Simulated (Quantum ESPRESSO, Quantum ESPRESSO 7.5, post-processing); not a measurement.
**MgO(001): a series in the number of layers**

Wanted: a table for MgO(001) against the number of layers, and what can be fitted to it.

Method: plane-wave DFT, PBE, GBRV ultrasoft pseudopotentials, in Quantum ESPRESSO 7.5.

Report form: the programs' logs are mostly left out.

### 1. The structure

It takes space group Fm-3m (No. 225, cubic). Conventional cell: a = 4.260 Å, b = 4.260 Å, c = 4.260 Å, α = 90.00°, β = 90.00°, γ = 90.00°. Mg has 6 O at 2.13 Å nearest. Nearest to O lie 6 Mg at 2.13 Å. Farther neighbours and most contacts between anions are not listed.

Set-up: Free-standing symmetric slabs with 16 Å of vacuum in the starting cell; all atoms relax without a field to tight forces. A sawtooth field of 0.1 V/Å with dipole correction is then applied with the ions held (f1) and with the ions free (r1). Fixed occupations. The slabs take the lattice constants of the bulk relaxed by the same program.

Members 5, 6 and 7 took the same steps and show in the table alone.

### 2. Relaxing cell and ions of the reference

The bulk crystal is relaxed in cell and atoms; the members are built on its lattice constants.

Input file ref.vc.in:

```
&control
  prefix = 'ref.vc'
  outdir = './out'
  pseudo_dir = './pseudo'
  nstep = 40
  forc_conv_thr = 0.0003
  calculation = 'vc-relax'
/
&system
  ibrav = 0
  nat = 4
  ntyp = 2
  ecutwfc = 50
  ecutrho = 250
  occupations = 'smearing'
  smearing = 'fd'
  degauss = 0.002
/
&electrons
  conv_thr = 1e-09
  mixing_beta = 0.4
  electron_maxstep = 120
/
&ions
/
&cell
  press_conv_thr = 0.3
/
ATOMIC_SPECIES
  Mg  24.3050  mg_pbe_v1.4.uspp.F.UPF
  O   15.9990  o_pbe_v1.2.uspp.F.UPF
CELL_PARAMETERS angstrom
  3.01227488785469 0.00000000000000 0.00000000000000
  0.00000000000000 3.01227488785469 0.00000000000000
  0.00000000000000 0.00000000000000 4.26000000000000
ATOMIC_POSITIONS crystal
  Mg  0.000000000000 0.000000000000 0.000000000000
  O   0.500000000000 0.500000000000 0.000000000000
  Mg  0.500000000000 0.500000000000 0.500000000000
  O   0.000000000000 0.000000000000 0.500000000000
K_POINTS automatic
  7 7 5 0 0 0
```

Run with:

```
$ OMP_NUM_THREADS=1 mpirun -n 8 pw.x -nk 8 -in ref.vc.in > ref.vc.out
```

The job ended after 8.5 s (8 MPI ranks of Arm Neoverse V1, shared host; peak memory 0.53 GiB).

Step by step:

| step | energy less that of the first step (eV) | largest force (eV/Å) | volume (Å³) |
| --- | --- | --- | --- |
| 1 | 0.0000 | 0.0000 | 38.65 |
| 2 | -0.0004 | 0.0000 | 38.51 |
| 3 | -0.0004 | 0.0000 | 38.46 |
| 4 | -0.0001 | 0.0000 | 38.46 |

| conventional cell, symmetrised | before | after | change |
| --- | --- | --- | --- |
| a (Å) | 4.260 | 4.253 | -0.2 % |
| b (Å) | 4.260 | 4.253 | -0.2 % |
| c (Å) | 4.260 | 4.253 | -0.2 % |
| volume (Å³/atom) | 9.66 | 9.62 | -0.5 % |

The relaxed structure:

```cif
data_structure
_symmetry_space_group_name_H-M 'P 1'
_symmetry_Int_Tables_number 1
_cell_length_a 3.0073
_cell_length_b 3.0073
_cell_length_c 4.2530
_cell_angle_alpha 90.000
_cell_angle_beta 90.000
_cell_angle_gamma 90.000
_cell_volume 38.46
loop_
_atom_site_label
_atom_site_type_symbol
_atom_site_fract_x
_atom_site_fract_y
_atom_site_fract_z
_atom_site_occupancy
Mg1 Mg 0.00000 0.00000 0.00000 1
O2 O 0.50000 0.50000 0.00000 1
Mg3 Mg 0.50000 0.50000 0.50000 1
O4 O 0.00000 0.00000 0.50000 1
```

 The last row is no step: it is a fresh SCF in the final cell with a new plane-wave basis, +0 meV from the row before.

Numbers from this step:

- free energy: -4295.9690 eV
- Fermi energy: 9.965 eV

### 3. Self-consistent run of the reference

A bulk run at that cell gives the reference energy and levels.

Input file ref.bulk.in:

```
&control
  prefix = 'ref.bulk'
  outdir = './out'
  pseudo_dir = './pseudo'
  calculation = 'scf'
  tprnfor = .true.
/
&system
  ibrav = 0
  nat = 4
  ntyp = 2
  ecutwfc = 40
  ecutrho = 200
  occupations = 'smearing'
  smearing = 'fd'
  degauss = 0.002
  nbnd = 20
/
&electrons
  conv_thr = 1e-09
  mixing_beta = 0.4
  electron_maxstep = 120
/
ATOMIC_SPECIES
  Mg  24.3050  mg_pbe_v1.4.uspp.F.UPF
  O   15.9990  o_pbe_v1.2.uspp.F.UPF
CELL_PARAMETERS angstrom
  3.00734847000000 0.00000000000000 0.00000000000000
  0.00000000000000 3.00734847000000 0.00000000000000
  0.00000000000000 0.00000000000000 4.25301517100000
ATOMIC_POSITIONS crystal
  Mg  0.000000000000 0.000000000000 0.000000000000
  O   0.500000000000 0.500000000000 0.000000000000
  Mg  0.500000000000 0.500000000000 0.500000000000
  O   0.000000000000 0.000000000000 0.500000000000
K_POINTS automatic
  7 7 5 0 0 0
```

Run with:

```
$ OMP_NUM_THREADS=1 mpirun -n 8 pw.x -nk 8 -in ref.bulk.in > ref.bulk.out
```

The job ended after 2.6 s (8 MPI ranks; peak memory 0.44 GiB; 20 s of CPU time).

Numbers from this step:

* free energy: -4295.9552 eV
* Fermi energy: 9.967 eV
* valence top, on the run's zero: 7.478 eV
* conduction bottom, on the run's zero: 11.97 eV
* gap by band count: 4.491 eV

### 4. Relaxing the ions, 3 layers

What the set-up leaves free in this member is relaxed.

System of this step: MgO(001), 3 layers. The cell holds 6 atoms: 3 Mg and 3 O. Cell: a = 3.007 Å, b = 3.007 Å, c = 20.227 Å, α = 90.0°, β = 90.0°, γ = 90.0°. It derives from MgO. Vacuum lies along c.

Input file m0.relax.in:

```
&control
  prefix = 'm0.relax'
  outdir = './out'
  pseudo_dir = './pseudo'
  nstep = 90
  forc_conv_thr = 6e-05
  calculation = 'relax'
  etot_conv_thr = 1e-07
/
&system
  ibrav = 0
  nat = 6
  ntyp = 2
  ecutwfc = 40
  ecutrho = 200
  occupations = 'fixed'
/
&electrons
  conv_thr = 1e-10
  mixing_beta = 0.4
  electron_maxstep = 120
/
&ions
/
ATOMIC_SPECIES
  Mg  24.3050  mg_pbe_v1.4.uspp.F.UPF
  O   15.9990  o_pbe_v1.2.uspp.F.UPF
CELL_PARAMETERS angstrom
  3.00734847000000 0.00000000000000 0.00000000000000
  0.00000000000000 3.00734847000000 0.00000000000000
  0.00000000000000 0.00000000000000 20.22678107146949
ATOMIC_POSITIONS crystal
  Mg  0.000000000000 0.000000000000 0.394866732478
  O   0.500000000000 0.500000000000 0.394866732478
  Mg  0.500000000000 0.500000000000 0.500000000000
  O   0.000000000000 0.000000000000 0.500000000000
  Mg  0.000000000000 0.000000000000 0.605133267522
  O   0.500000000000 0.500000000000 0.605133267522
K_POINTS automatic
  6 6 1 0 0 0
```

Run with:

```
$ OMP_NUM_THREADS=1 mpirun -n 8 pw.x -nk 2 -in m0.relax.in > m0.relax.out
```

It took 35 s on 8 MPI ranks; peak memory 0.63 GiB; 4.6 min of CPU time.

Relaxation path:

| step | energy less that of the first step (eV) | largest force (eV/Å) |
| --- | --- | --- |
| 1 | 0.0000 | 0.4519 |
| 2 | -0.0130 | 0.2810 |
| 3 | -0.0202 | 0.0961 |
| 4 | -0.0210 | 0.0095 |
| 5 | -0.0210 | 0.0089 |
| 6 | -0.0210 | 0.0082 |
| 7 | -0.0210 | 0.0068 |
| 8 | -0.0210 | 0.0049 |
| 9 | -0.0210 | 0.0018 |
| 10 | -0.0210 | 0.0000 |
| 11 | -0.0210 | 0.0000 |

The atoms that moved most (Å):

| atom | dx | dy | dz | length |
| --- | --- | --- | --- | --- |
| O2 | 0.000 | 0.000 | -0.027 | 0.027 |
| O6 | 0.000 | 0.000 | 0.027 | 0.027 |
| Mg5 | 0.000 | 0.000 | -0.020 | 0.020 |
| Mg1 | 0.000 | 0.000 | 0.020 | 0.020 |

The relaxed structure:

```xyz
6
Lattice="3.0073 0.0000 0.0000 0.0000 3.0073 0.0000 0.0000 0.0000 20.2268" Properties=species:S:1:pos:R:3
Mg    0.0000    0.0000    8.0073
O     1.5037    1.5037    7.9598
Mg    1.5037    1.5037   10.1134
O     0.0000    0.0000   10.1134
Mg    0.0000    0.0000   12.2195
O     1.5037    1.5037   12.2669
```

The relaxation lowers the energy by 4 meV an atom.

Read from the output:

- free energy: -6442.9345 eV
- valence top, on the run's zero: -1.221 eV

### 5. Self-consistent run, 3 layers

A run with the dipole correction and no field is the reference.

Input file m0.f0.in:

```
&control
  prefix = 'm0.f0'
  outdir = './out'
  pseudo_dir = './pseudo'
  calculation = 'scf'
  tprnfor = .true.
  tefield = .true.
  dipfield = .true.
/
&system
  ibrav = 0
  nat = 6
  ntyp = 2
  ecutwfc = 40
  ecutrho = 200
  occupations = 'fixed'
  edir = 3
  emaxpos = 0.97
  eopreg = 0.04
  eamp = 0.0
  nbnd = 28
/
&electrons
  conv_thr = 1e-09
  mixing_beta = 0.4
  electron_maxstep = 120
  mixing_mode = 'plain'
/
ATOMIC_SPECIES
  Mg  24.3050  mg_pbe_v1.4.uspp.F.UPF
  O   15.9990  o_pbe_v1.2.uspp.F.UPF
CELL_PARAMETERS angstrom
  3.00734847000000 0.00000000000000 0.00000000000000
  0.00000000000000 3.00734847000000 0.00000000000000
  0.00000000000000 0.00000000000000 20.22678107146949
ATOMIC_POSITIONS crystal
  Mg  0.000000000000 0.000000000000 0.395877379000
  O   0.500000000000 0.500000000000 0.393529594900
  Mg  0.500000000000 0.500000000000 0.500000000000
  O   0.000000000000 0.000000000000 0.500000000000
  Mg  0.000000000000 0.000000000000 0.604122621000
  O   0.500000000000 0.500000000000 0.606470405100
K_POINTS automatic
  6 6 1 0 0 0
```

Run with:

```
$ OMP_NUM_THREADS=1 mpirun -n 8 pw.x -nk 2 -in m0.f0.in > m0.f0.out
```

Wall time 12 s (8 MPI ranks); peak memory 0.65 GiB; 93 s of CPU time.

Read from the output:

```
dipole along the normal              : 0 e·Å
conduction bottom, on the run's zero : 2.212 eV
gap by band count                    : 3.433 eV
```

### 6. Potential by pp.x, 3 layers

plot_num = 11 writes the bare and Hartree potential, from which vacuum levels or, in a crystal, the mean potential are read.

Input file m0.f0.pot.in:

```
&inputpp
  prefix = 'm0.f0'
  outdir = './out'
  filplot = 'm0.f0.pot.dat'
  plot_num = 11
/
```

Run with:

```
$ OMP_NUM_THREADS=1 mpirun -n 8 pp.x -in m0.f0.pot.in > m0.f0.pot.out
```

It took 0.84 s on 8 MPI ranks; peak memory 0.09 GiB; 6.1 s of CPU time.

Read from the output:

* slope of the potential above: -2.06e-6 eV/Å
* upper vacuum line continued to the top atoms, over the valence top: 5.234 eV
* slope of the potential below: -1.46e-5 eV/Å
* lower vacuum line continued to the bottom atoms, over the valence top: 5.234 eV
* vacuum level at the upper face over the valence top of the mesh: 5.234 eV
* vacuum level at the lower face over the valence top of the mesh: 5.234 eV

Electrostatic potential energy of an electron, with the sawtooth; zero at the highest filled level of the SCF mesh. Table of potential energy, planar mean by z:

z (Å), potential energy, planar mean (eV) and a bar from the least value:
```
      0.0        5.2 ##############################
      0.5        5.2 ##############################
      1.0        5.2 ##############################
      1.5        5.2 ##############################
      2.0        5.2 ##############################
      2.5        5.2 ##############################
      3.0        5.2 ##############################
      3.5        5.2 ##############################
      4.0        5.2 ##############################
      4.5        5.2 ##############################
      5.0        5.2 ##############################
      5.5        5.2 ##############################
      6.0        5.1 ##############################
      6.5        4.8 #############################
      7.0        3.3 ###########################
      7.5       -3.6 #################
      8.0      -15.1 
      8.5       -3.1 ##################
      9.0        2.1 #########################
      9.5       -1.1 #####################
     10.0      -14.5 #
     10.5       -6.9 ############
     11.0        1.7 #########################
     11.5        0.6 #######################
     12.0      -11.1 ######
     12.5      -10.7 ######
     13.0        1.5 ########################
     13.5        4.3 #############################
     14.0        5.0 ##############################
     14.5        5.2 ##############################
     15.0        5.2 ##############################
     15.5        5.2 ##############################
     16.0        5.2 ##############################
     16.5        5.2 ##############################
     17.0        5.2 ##############################
     17.5        5.2 ##############################
     18.0        5.2 ##############################
     18.5        5.2 ##############################
     19.0        5.2 ##############################
     19.5        5.2 ##############################
     20.0        5.2 ##############################
```

### 7. Ground state, 3 layers: field 0.1 V/Å

The same atoms in a field; the change of the dipole measures the screening.

m0.f1.in, as its differences from the input of step 5:

```diff
@@ -1,3 +1,3 @@
 &control
-  prefix = 'm0.f0'
+  prefix = 'm0.f1'
   outdir = './out'
@@ -19,3 +19,3 @@
   eopreg = 0.04
-  eamp = 0.0
+  eamp = 0.00194469
   nbnd = 28
@@ -27,2 +27,3 @@
   mixing_mode = 'plain'
+  startingpot = 'file'
 /
```

Run with:

```
$ cp -r out/m0.f0.save out/m0.f1.save
$ OMP_NUM_THREADS=1 mpirun -n 8 pw.x -nk 2 -in m0.f1.in > m0.f1.out
```

Wall time 8.1 s (8 MPI ranks); peak memory 0.65 GiB.

This step gave:

- free energy: -6442.9359 eV
- dipole along the normal: 0.02698 e·Å
- valence top, on the run's zero: -1.198 eV
- conduction bottom, on the run's zero: 2.188 eV
- gap by band count: 3.386 eV

### 8. Potential by pp.x, 3 layers

Input file m0.f1.pot.in:

```
&inputpp
  prefix = 'm0.f1'
  outdir = './out'
  filplot = 'm0.f1.pot.dat'
  plot_num = 11
/
```

Run with:

```
$ OMP_NUM_THREADS=1 mpirun -n 8 pp.x -in m0.f1.pot.in > m0.f1.pot.out
```

Run time: 0.84 s. Hardware: 8 MPI ranks; peak memory 0.1 GiB; 6.1 s of CPU time.

Numbers from this step:

```
slope of the potential above                                          : 0.09999 eV/Å
upper vacuum line continued to the top atoms, over the valence top    : 5.172 eV
slope of the potential below                                          : 0.09997 eV/Å
lower vacuum line continued to the bottom atoms, over the valence top : 5.281 eV
```

Electrostatic potential energy of an electron, with the sawtooth; zero at the highest filled level of the SCF mesh. The potential energy, planar mean by z:

| z (Å) | potential energy, planar mean (eV) |
| --- | --- |
| 0.0 | 4.86 |
| 0.5 | 4.54 |
| 1.0 | 4.59 |
| 1.5 | 4.64 |
| 2.0 | 4.69 |
| 2.5 | 4.74 |
| 3.0 | 4.78 |
| 3.5 | 4.83 |
| 4.0 | 4.88 |
| 4.5 | 4.93 |
| 5.0 | 4.98 |
| 5.5 | 5.00 |
| 6.0 | 4.96 |
| 6.5 | 4.64 |
| 7.0 | 3.20 |
| 7.5 | -3.71 |
| 8.0 | -15.1 |
| 8.5 | -3.21 |
| 9.0 | 2.03 |
| 9.5 | -1.14 |
| 10.0 | -14.5 |
| 10.5 | -6.86 |
| 11.0 | 1.71 |
| 11.5 | 0.617 |
| 12.0 | -11.1 |
| 12.5 | -10.7 |
| 13.0 | 1.54 |
| 13.5 | 4.42 |
| 14.0 | 5.13 |
| 14.5 | 5.34 |
| 15.0 | 5.43 |
| 15.5 | 5.49 |
| 16.0 | 5.54 |
| 16.5 | 5.59 |
| 17.0 | 5.64 |
| 17.5 | 5.70 |
| 18.0 | 5.75 |
| 18.5 | 5.80 |
| 19.0 | 5.85 |
| 19.5 | 5.89 |
| 20.0 | 5.25 |

The slope in the vacuum is 0.100 eV/Å for an applied 0.10 V/Å, as it should be.

### 9. Response between 0 and 0.1 V/A, ions held, 3 layers

The polarisability follows from the two dipoles.

Numbers from this step:

```
change of slope in the vacuum : 0.09999 eV/Å
polarisability a cell         : 3.886 Å³
sheet polarisability 4πα/A    : 5.399 Å
```

The change of the potential energy, second field less first by z:

| z (Å) | change of the potential energy, second field less first (eV) |
| --- | --- |
| 0.0 | -0.370 |
| 0.5 | -0.690 |
| 1.0 | -0.640 |
| 1.5 | -0.590 |
| 2.0 | -0.540 |
| 2.5 | -0.490 |
| 3.0 | -0.440 |
| 3.5 | -0.390 |
| 4.0 | -0.340 |
| 4.5 | -0.291 |
| 5.0 | -0.241 |
| 5.5 | -0.193 |
| 6.0 | -0.147 |
| 6.5 | -0.108 |
| 7.0 | -0.0797 |
| 7.5 | -0.0660 |
| 8.0 | -0.0579 |
| 8.5 | -0.0494 |
| 9.0 | -0.0334 |
| 9.5 | -0.0151 |
| 10.0 | -0.00261 |
| 10.5 | 0.00889 |
| 11.0 | 0.0247 |
| 11.5 | 0.0433 |
| 12.0 | 0.0543 |
| 12.5 | 0.0624 |
| 13.0 | 0.0721 |
| 13.5 | 0.0940 |
| 14.0 | 0.130 |
| 14.5 | 0.173 |
| 15.0 | 0.221 |
| 15.5 | 0.270 |
| 16.0 | 0.320 |
| 16.5 | 0.370 |
| 17.0 | 0.420 |
| 17.5 | 0.470 |
| 18.0 | 0.520 |
| 18.5 | 0.570 |
| 19.0 | 0.620 |
| 19.5 | 0.670 |
| 20.0 | 0.0232 |

### 10. Relaxing the ions, 3 layers: field 0.1 V/Å

Now the ions may follow the field.

m0.r1.in, as its differences from the input of step 7:

```diff
@@ -1,9 +1,11 @@
 &control
-  prefix = 'm0.f1'
+  prefix = 'm0.r1'
   outdir = './out'
   pseudo_dir = './pseudo'
-  calculation = 'scf'
-  tprnfor = .true.
+  nstep = 90
+  forc_conv_thr = 6e-05
+  calculation = 'relax'
   tefield = .true.
   dipfield = .true.
+  etot_conv_thr = 1e-07
 /
@@ -20,10 +22,9 @@
   eamp = 0.00194469
-  nbnd = 28
 /
 &electrons
-  conv_thr = 1e-09
+  conv_thr = 1e-10
   mixing_beta = 0.4
   electron_maxstep = 120
-  mixing_mode = 'plain'
-  startingpot = 'file'
+/
+&ions
 /
```

Run with:

```
$ OMP_NUM_THREADS=1 mpirun -n 8 pw.x -nk 2 -in m0.r1.in > m0.r1.out
```

Wall time 38 s (8 MPI ranks); peak memory 0.64 GiB; 5.1 min of CPU time.

No atom moved by 0.005 Å in the relaxation.

This step gave:

- free energy: -6442.9362 eV
- dipole along the normal: 0.03423 e·Å
- valence top, on the run's zero: -1.208 eV

### 11. Potential by pp.x, 3 layers

Input file m0.r1.pot.in:

```
&inputpp
  prefix = 'm0.r1'
  outdir = './out'
  filplot = 'm0.r1.pot.dat'
  plot_num = 11
/
```

Run with:

```
$ OMP_NUM_THREADS=1 mpirun -n 8 pp.x -in m0.r1.pot.in > m0.r1.pot.out
```

It took 0.84 s on 8 MPI ranks; peak memory 0.1 GiB; 6.1 s of CPU time.

Numbers from this step:

| Item | Value |
| --- | --- |
| upper vacuum line continued to the top atoms, over the valence top | 5.107 eV |
| slope of the potential below | 0.09998 eV/Å |
| lower vacuum line continued to the bottom atoms, over the valence top | 5.361 eV |

Electrostatic potential energy of an electron, with the sawtooth; zero at the highest filled level of the SCF mesh. The potential energy, planar mean by z:

| z (Å) | potential energy, planar mean (eV) |
| --- | --- |
| 0.0 | 4.90 |
| 0.5 | 4.62 |
| 1.0 | 4.67 |
| 1.5 | 4.72 |
| 2.0 | 4.77 |
| 2.5 | 4.82 |
| 3.0 | 4.87 |
| 3.5 | 4.92 |
| 4.0 | 4.96 |
| 4.5 | 5.01 |
| 5.0 | 5.06 |
| 5.5 | 5.08 |
| 6.0 | 5.04 |
| 6.5 | 4.72 |
| 7.0 | 3.28 |
| 7.5 | -3.65 |
| 8.0 | -15.1 |
| 8.5 | -3.17 |
| 9.0 | 2.06 |
| 9.5 | -1.11 |
| 10.0 | -14.5 |
| 10.5 | -6.87 |
| 11.0 | 1.70 |
| 11.5 | 0.605 |
| 12.0 | -11.1 |
| 12.5 | -10.7 |
| 13.0 | 1.47 |
| 13.5 | 4.35 |
| 14.0 | 5.06 |
| 14.5 | 5.28 |
| 15.0 | 5.37 |
| 15.5 | 5.43 |
| 16.0 | 5.48 |
| 16.5 | 5.53 |
| 17.0 | 5.58 |
| 17.5 | 5.63 |
| 18.0 | 5.68 |
| 18.5 | 5.73 |
| 19.0 | 5.78 |
| 19.5 | 5.83 |
| 20.0 | 5.25 |

The slope in the vacuum is 0.100 eV/Å for an applied 0.10 V/Å, as it should be.

### 12. Response between 0 and 0.1 V/A, ions free, 3 layers

The response with the ions free follows from the relaxed dipole.

Read from the output:

* polarisability a cell: 4.929 Å³
* sheet polarisability 4πα/A: 6.849 Å

Table of change of the potential energy, second field less first by z:

| z (Å) | change of the potential energy, second field less first (eV) |
| --- | --- |
| 0.0 | -0.334 |
| 0.5 | -0.619 |
| 1.0 | -0.569 |
| 1.5 | -0.519 |
| 2.0 | -0.469 |
| 2.5 | -0.419 |
| 3.0 | -0.369 |
| 3.5 | -0.319 |
| 4.0 | -0.269 |
| 4.5 | -0.219 |
| 5.0 | -0.169 |
| 5.5 | -0.121 |
| 6.0 | -0.0746 |
| 6.5 | -0.0334 |
| 7.0 | -0.00521 |
| 7.5 | -0.0124 |
| 8.0 | -4.8e-4 |
| 8.5 | -0.0199 |
| 9.0 | -0.0139 |
| 9.5 | 0.00673 |
| 10.0 | 0.00109 |
| 10.5 | -0.00693 |
| 11.0 | 0.00318 |
| 11.5 | 0.0230 |
| 12.0 | -0.00174 |
| 12.5 | 0.0157 |
| 13.0 | 5.8e-5 |
| 13.5 | 0.0177 |
| 14.0 | 0.0549 |
| 14.5 | 0.0997 |
| 15.0 | 0.148 |
| 15.5 | 0.197 |
| 16.0 | 0.247 |
| 16.5 | 0.296 |
| 17.0 | 0.346 |
| 17.5 | 0.396 |
| 18.0 | 0.446 |
| 18.5 | 0.496 |
| 19.0 | 0.546 |
| 19.5 | 0.596 |
| 20.0 | 0.0180 |

### 13. Relaxing the ions, 4 layers

System of this step: MgO(001), 4 layers. The cell holds 8 atoms: 4 Mg and 4 O. Cell: a = 3.007 Å, b = 3.007 Å, c = 22.353 Å, α = 90.0°, β = 90.0°, γ = 90.0°. It derives from MgO. Vacuum lies along c.

Input file m1.relax.in:

```
&control
  prefix = 'm1.relax'
  outdir = './out'
  pseudo_dir = './pseudo'
  nstep = 90
  forc_conv_thr = 6e-05
  calculation = 'relax'
  etot_conv_thr = 1e-07
/
&system
  ibrav = 0
  nat = 8
  ntyp = 2
  ecutwfc = 40
  ecutrho = 200
  occupations = 'fixed'
/
&electrons
  conv_thr = 1e-10
  mixing_beta = 0.4
  electron_maxstep = 120
/
&ions
/
ATOMIC_SPECIES
  Mg  24.3050  mg_pbe_v1.4.uspp.F.UPF
  O   15.9990  o_pbe_v1.2.uspp.F.UPF
CELL_PARAMETERS angstrom
  3.00734847000000 0.00000000000000 0.00000000000000
  0.00000000000000 3.00734847000000 0.00000000000000
  0.00000000000000 0.00000000000000 22.35328865696949
ATOMIC_POSITIONS crystal
  Mg  0.000000000000 0.000000000000 0.357302367128
  O   0.500000000000 0.500000000000 0.357302367128
  Mg  0.500000000000 0.500000000000 0.452434122376
  O   0.000000000000 0.000000000000 0.452434122376
  Mg  0.000000000000 0.000000000000 0.547565877624
  O   0.500000000000 0.500000000000 0.547565877624
  Mg  0.500000000000 0.500000000000 0.642697632872
  O   0.000000000000 0.000000000000 0.642697632872
K_POINTS automatic
  6 6 1 0 0 0
```

Run with:

```
$ OMP_NUM_THREADS=1 mpirun -n 8 pw.x -nk 2 -in m1.relax.in > m1.relax.out
```

It took 69 s on 8 MPI ranks; peak memory 0.68 GiB.

The steps of the relaxation:

| step | energy less that of the first step (eV) | largest force (eV/Å) |
| --- | --- | --- |
| 1 | 0.0000 | 0.4492 |
| 2 | -0.0128 | 0.2809 |
| 3 | -0.0201 | 0.1038 |
| 4 | -0.0215 | 0.0386 |
| 5 | -0.0216 | 0.0235 |
| 6 | -0.0216 | 0.0108 |
| 7 | -0.0216 | 0.0094 |
| 8 | -0.0217 | 0.0124 |
| 9 | -0.0217 | 0.0118 |
| 10 | -0.0217 | 0.0098 |
| 11 | -0.0217 | 0.0060 |
| 12 | -0.0217 | 0.0030 |
| 13 | -0.0217 | 0.0018 |
| 14 | -0.0217 | 0.0011 |

The atoms that moved most (Å):

| atom | dx | dy | dz | length |
| --- | --- | --- | --- | --- |
| O2 | 0.000 | 0.000 | -0.030 | 0.030 |
| O8 | 0.000 | 0.000 | 0.030 | 0.030 |
| Mg7 | 0.000 | 0.000 | -0.019 | 0.019 |
| Mg1 | 0.000 | 0.000 | 0.019 | 0.019 |
| Mg5 | 0.000 | 0.000 | 0.008 | 0.008 |
| Mg3 | 0.000 | 0.000 | -0.008 | 0.008 |

The relaxation lowers the energy by 3 meV an atom.

This step gave:

| Quantity | Value |
| --- | --- |
| free energy | -8590.9127 eV |
| valence top, on the run's zero | -0.3947 eV |

(Continued in part 2 of 2.)

[Logs are printed without paths, hosts, clocks, repeated set-up lines and the standing remarks that a program may print on its own settings, such as how far it seeks lower states.]

[Hosts, paths, dates, database ids (printed as entryN), source tags and the programs' standing remarks are cut or masked in the printed files.]

[Maps of the electrostatic potential energy from the unnamed code leave out the sawtooth potential of an applied field or a dipole correction, so their vacuum need not be flat; planar profiles and work functions include it.]
